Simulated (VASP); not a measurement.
A run of VASP 6.6.1:

INCAR

```
SYSTEM = HgS
ALGO     = Normal         ! electronic algorithm
EDIFF    = 1E-6           ! SCF threshold, eV
EDIFFG   = -0.005         ! ionic threshold
ENCUT    = 600            ! plane-wave cutoff, eV
GGA      = RE             ! functional
IBRION   = 2              ! ionic algorithm
ISIF     = 3              ! what is computed and relaxed
ISMEAR   = -1             ! smearing method
LASPH    = .True.         ! aspherical terms in the spheres
LCHARG   = .False.        ! write CHGCAR
LREAL    = .False.        ! projectors in reciprocal space
LWAVE    = .False.        ! write WAVECAR
NELM     = 60             ! most SCF steps
NSW      = 60             ! ionic steps
PREC     = Accurate       ! precision mode
SIGMA    = 0.05           ! smearing width, eV
```

The input KPOINTS:

```
k-points
0
Gamma
  8 8 5
  0 0 0
```

The input POSCAR:

```
HgS
1.0
    3.6461656500      0.0000000000      0.0000000000
   -1.8230828300      3.1576720800      0.0000000000
    0.0000000000      0.0000000000      5.8649832200
Hg S
1 1
Direct
    0.3333333300      0.6666666700      0.0000000000
    0.6666666700      0.3333333300      0.5000000000
```

Potentials or basis: VASP PAW PBE potentials, release 64 (Hg, S).

Command:

```sh
$ cat potpaw_PBE.64/Hg/POTCAR potpaw_PBE.64/S/POTCAR > POTCAR
$ mpirun -np 1 vasp_std > vasp.out
```

Hardware: 1 thread of Intel(R) Xeon(R) Platinum 8259CL CPU @ 2.50GHz (Skylake/Cascade Lake), with other jobs on the host.

**Question.** Estimate the wall time of this run.

**Answer.** It took 11 min on 1 thread of Intel(R) Xeon(R) Platinum 8259CL CPU @ 2.50GHz (Skylake/Cascade Lake), on a shared host, peak memory 0.23 GiB. Counts: scf iterations 243, k points 30, ion steps 31.
